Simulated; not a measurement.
Input

```yaml
crystal:
  lattice:
    - [-1.5070362784, 1.5070362784, 1.5070362784]
    - [1.5070362784, -1.5070362784, 1.5070362784]
    - [1.5070362784, 1.5070362784, -1.5070362784]
  atoms:
    - { symbol: P, position: [0.0, 0.0, 0.0] }
hamiltonian:
  xc: pbesol
  pseudopotentials:
    kind: paw
    paw:
      P: "pseudopotentials/P.paw"
basis:
  ecutwfc: 420
  fft_grid_basis: typed
kpoints:
  mp_grid: { grid: [24, 24, 24], shift: [0, 0, 0] }
magnetization:
  spin_polarized: false
scf:
  occupations: { method: fermi_dirac, width: 0.1 }
output:
  write_density: true
  write_potential: true
  elf: true
  volumetric_format: npy
```

and its output:

```
Warning: the record states the generating functional pbe (its physics header spells it `PBE`), which answers neither for hamiltonian.xc's functional nor for the pbesol family's — results may be inconsistent (PPs are generated against a specific XC)
Engine: dft, aarch64-unknown-linux-gnu
Pseudopotentials: kind: paw
Pseudopotential: P, paw, valence charge 5, recommended cutoff 420 eV (normal) 
Functional definition: PBEsol
  exchange = pbesol_x
  correlation = pbesol_c
Crystal: 1 atoms, lattice volume = 13.691 Å³
Basis set: ecut = 420 eV, 249 PW (Γ)
Bands: 7, of which v1, the nominal top of the filled ones, is band 3 counted from 1 (2 counted from 0)
Symmetry: 48 space group operations
Space group: Im-3m (ITA 229), of the structure as read, at distance tolerance 2.4e-5 Å
k-points: 413 of 13824
Non-local potential: P, projectors of the file, l = 0: 2, l = 1: 2, l = 2: 2
PAW form: soft (Blöchl's): semilocal exchange-correlation on the pseudo side does not see the compensation charge
PAW frozen core: P, regenerated for the run's functional, and the local potential with it (the file was generated under x = pbe(κ = 0.804, μ = 0.2195149727645171), c = pbe(β = 0.06672455060314922))
PAW one-centre angular grid: P, 110 points (default); XC on 64 Gauss nodes
Initial density: superposition of atomic densities (neutral atoms: chi_scale 0, normalization atom), corrected by the library's trained network
Initial wavefunctions: pseudopotential atomic-orbital guess
Functional: x = pbesol(κ = 0.804, μ = 0.12345679012345678), c = pbesol(β = 0.046)
SCF iter   1: F=—  HF=-739.514899 eV  |F-HF|=—  |Δ(HF+E_count)|=         —  Δρ=2.31e-3  dr2=3.13e-4  ethr=1.77e-3  ⟨swp⟩=6.2  Hψ=27448  notcnv=0
SCF iter   2: F=—  HF=-739.514910 eV  |F-HF|=—  |Δ(HF+E_count)|=   1.06e-5  Δρ=1.18e-3  dr2=8.25e-5  ethr=6.26e-6  ⟨swp⟩=1.9  Hψ=6739  notcnv=0
SCF iter   3: F=—  HF=-739.514919 eV  |F-HF|=—  |Δ(HF+E_count)|=   9.27e-6  Δρ=1.84e-4  dr2=4.47e-6  ethr=1.65e-6  ⟨swp⟩=2.1  Hψ=3873  notcnv=0
SCF iter   4: F=—  HF=-739.514917 eV  |F-HF|=—  |Δ(HF+E_count)|=   1.57e-6  Δρ=1.06e-4  dr2=1.44e-6  ethr=8.94e-8  ⟨swp⟩=1.0  Hψ=2820  notcnv=0
iter 5 did not close the SCF: its close was put off for the readings that it lacked (scf_convergence_deferred on its scf_iter line)
SCF iter   5: F=-739.514917 eV  HF=-739.514917 eV  |F-HF|=6.42e-9  |Δ(HF+E_count)|=   7.41e-7  Δρ=1.09e-5  dr2=1.41e-8  ethr=2.87e-8  ⟨swp⟩=2.5  Hψ=3887  notcnv=0
SCF iter   6: F=-739.514917 eV  HF=-739.514917 eV  |F-HF|=1.75e-9  |Δ(HF+E_count)|=   3.27e-9  Δρ=4.74e-6  dr2=2.97e-9  ethr=2.81e-10  ⟨swp⟩=2.1  Hψ=10872  notcnv=0
SCF 1 converged in 6 iterations: F = -739.514917 eV  dr2 = 2.97e-9
SCF converged after 6 iterations
Free energy (F): -739.514917 eV
Harris-Foulkes:  -739.514917 eV  (|F-HF|=1.75e-9)
Internal energy: -739.499604 eV  (E = F + TS)
E sigma→0 (E₀):  -739.507260 eV
Entropy (-TS):   -0.015313 eV (-15.313 meV/atom)
Fermi energy:    11.962303 eV
--- Per-component energies (eV) ---
  E_band       = 26.767431
  E_kinetic    = 70.707996
  E_local      = -13.517162  (includes V_loc(G=0)·N_el)
  E_nonlocal   = 33.594490
  E_hartree    = 2.479026
  E_xc         = -61.516516
  E_vxc        = -61.439527  (∫ρ·V_xc dr)
  E_paw        = -553.964365  (= ΣΔE_a)
  E_vpaw       = -7.536575  (= ΣTr[D̂ρ^β])
  E_aug_tail   = 0.000004  (compensation charges beyond the density's cutoff)
  E_ewald      = -217.329172
  E_core_change = 0.046096  (= ΣΔE_core)
  E_smearing   = -0.015313  (= −TS)
  E_closure    = 0.000000  (closes the sum)
  Σ components = -739.514917   (vs F -739.514917, Δ=0.00e0)
--- Band table (eV; the first three rows and the last of 413) ---
  k-point 0: bands = ["-4.8853", "19.5451", "19.5451", "19.5451", "23.8749", "23.8749", "23.8749"]
  k-point 1: bands = ["-4.8314", "19.1511", "19.3084", "19.5072", "23.7177", "23.9819", "24.2009"]
  k-point 2: bands = ["-4.6700", "18.1330", "18.7474", "19.3958", "23.2991", "24.0903", "25.0286"]
  k-point 412: bands = ["8.1097", "9.2744", "9.2744", "9.2744", "14.0989", "14.0989", "35.1769"]
```

Cost: the run behind this took 1.8 s of wall time on 2 threads (processor not recorded). The program was a development build.
